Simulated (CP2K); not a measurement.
Runs of CP2K 2026.2 on CuO. Symmetry: P6_3mc, No. 186, hexagonal system. Conventional cell: a = 3.288 Å, b = 3.288 Å, c = 5.385 Å, α = 90.00°, β = 90.00°, γ = 120.00°. Cu (site symmetry 3m) has 4 O at 2.01 to 2.02 Å as nearest neighbours. Around O (site symmetry 3m) lie 4 Cu at 2.01 to 2.02 Å. Measurements of this composition are mostly on another form, of space group No. 15.

| level | potentials or basis | smearing | EPS_DEFAULT | NGRIDS | points a segment of the path (NPOINTS) | bands added on the path | CUTOFF of the grids | gap on the mesh (eV) | pressure (GPa) | largest force (eV/Å) |
| --- | --- | --- | --- | --- | --- | --- | --- | --- | --- | --- |
| LDA | GTH_POTENTIALS Cu GTH-PADE-q11, O GTH-PADE-q6; TZVP-MOLOPT-PBE-GTH basis | fermi-dirac 0.01 eV | 1.0E-9 | 4 | 8 | 4 | 600 Ry | none | -18.4 | 0.05 |
| r2SCAN | POTENTIAL_UZH Cu GTH-SCAN-q11, O GTH-SCAN-q6; TZVP-MOLOPT-SCAN-GTH basis | fermi-dirac 0.05 eV | 1.0E-10 | 4 | 10 | 2 | 850 Ry | none | (b) | 0.07 |
| PBEsol | POTENTIAL_UZH Cu GTH-PBE-q11, O GTH-PBE-q6; TZVP-MOLOPT-PBE-GTH basis | fermi-dirac 0.05 eV | 1.0E-9 | 5 | 8 | 4 | 850 Ry | none | (a) | 0.08 |
| optB88-vdW | POTENTIAL_UZH Cu GTH-PBE-q11, O GTH-PBE-q6; TZVP-MOLOPT-PBE-GTH basis | fermi-dirac 0.05 eV | 1.0E-9 | 5 | 8 | 4 | 850 Ry | none | -8.0 | - |
| LDA | POTENTIAL_UZH Cu GTH-PBE-q11, O GTH-PBE-q6; TZVP-MOLOPT-PBE-GTH basis | fermi-dirac 0.05 eV | 1.0E-9 | 5 | 8 | 4 | 850 Ry | none | -16.9 | 0.08 |

Alike in all rows: task band structure; no spin polarisation; cell as given; k mesh 9 × 9 × 5.

Problem. Estimate the missing entries.

Solution. (a) -13.2; (b) -13.5.

Caveats: the basis of atomic orbitals isn't converged, which shifts pressures, moduli and gaps; the run has no spin polarisation; semilocal functionals often make such compounds metallic where correlation or magnetic order opens a gap, which also shifts bond lengths; the potentials were made for another functional, which shifts forces and pressure (some runs); so large a pressure means that the cell lies far from this level's equilibrium, or that cutoff or potentials fall short (some runs); the forces don't sum to zero, a sign of grid noise (some runs).

A gap of «none» marks a metal or a gap under the smearing width.

Runs at the PBE level aren't shown here.

Wall times with 4 atoms in the input: PBEsol band structure, 70 s on 2 MPI ranks; optB88-vdW band structure, 75 s on 2 MPI ranks; LDA band structure (2 runs), 62 s to 6.6 min each on 2 threads or MPI ranks; r2SCAN band structure, 16 min on 2 threads. They ran on AMD EPYC (Zen 3) or Arm Neoverse V2. Launch command of the longest: `OMP_NUM_THREADS=2 cp2k.psmp -i cuo_bands.inp -o cuo_bands.out`. Each time covers all that its run computed. The hosts were shared with other jobs.
